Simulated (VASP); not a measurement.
# RbBr: optical spectrum of independent particles, by functional and spin-orbit coupling

RbBr, Fm-3m (no. 225), 2 atoms in the cell.

| Functional | Spin-orbit coupling | ε at zero frequency, electronic | Refractive index at 633 nm | Refractive index at 1064 nm | Direct gap on the mesh (eV) | Time (s) |
|---|---|---|---|---|---|---|
| PBE | no | 2.78 | 1.70 | 1.68 | 4.36 | 7.1 |
| LDA | no | 2.90 | 1.74 | 1.72 | 3.96 | 6.0 |
| PBEsol | no | 2.83 | 1.71 | 1.69 | 4.21 | 7.7 |
| r2SCAN | no | 2.59 | 1.63 | 1.62 | 4.97 | 43 |
| TPSS | no | 2.65 | 1.65 | 1.64 | 4.89 | 52 |
| PBE | yes | 2.78 | 1.70 | 1.68 | 4.20 | 34 |

Limits: The pull between electron and hole is left out; the onset follows the functional's gap, which semilocal functionals usually make too small.

## Input of the first row

INCAR:
```
  PREC = Accurate
  ENCUT = 260
  ISMEAR = 0
  SIGMA = 0.02
  EDIFF = 1E-7
  LASPH = T
  KPAR = 4
  LWAVE = T
  LCHARG = F
  LOPTICS = T
  ALGO = Normal
  NBANDS = 24
  NEDOS = 2000
  CSHIFT = 0.1
  GGA = PE
```

KPOINTS:
```
k-points
0
Gamma
  8 8 8
```

POSCAR:
```
RbBr
1.0
    0.0000000000      3.4270000000      3.4270000000
    3.4270000000      0.0000000000      3.4270000000
    3.4270000000      3.4270000000      0.0000000000
Rb Br
1 1
Direct
    0.0000000000      0.0000000000      0.0000000000
    0.5000000000      0.5000000000      0.5000000000
```

Commands:
```
cat potpaw_PBE.64/Rb_sv/POTCAR potpaw_PBE.64/Br/POTCAR > POTCAR
mpirun -np 4 vasp_std > vasp.out
```

Changes of the last row against the first:
```
- NBANDS = 24
+ NBANDS = 48
+ LSORBIT = True
+ MAGMOM = 6*0
+ GGA_COMPAT = False
- mpirun -np 4 vasp_std > vasp.out
+ mpirun -np 4 vasp_ncl > vasp.out
```

VASP 6.6.1 took 7.1 s on 4 cores (AMD EPYC 9R45 (Zen 5)), a shared host.
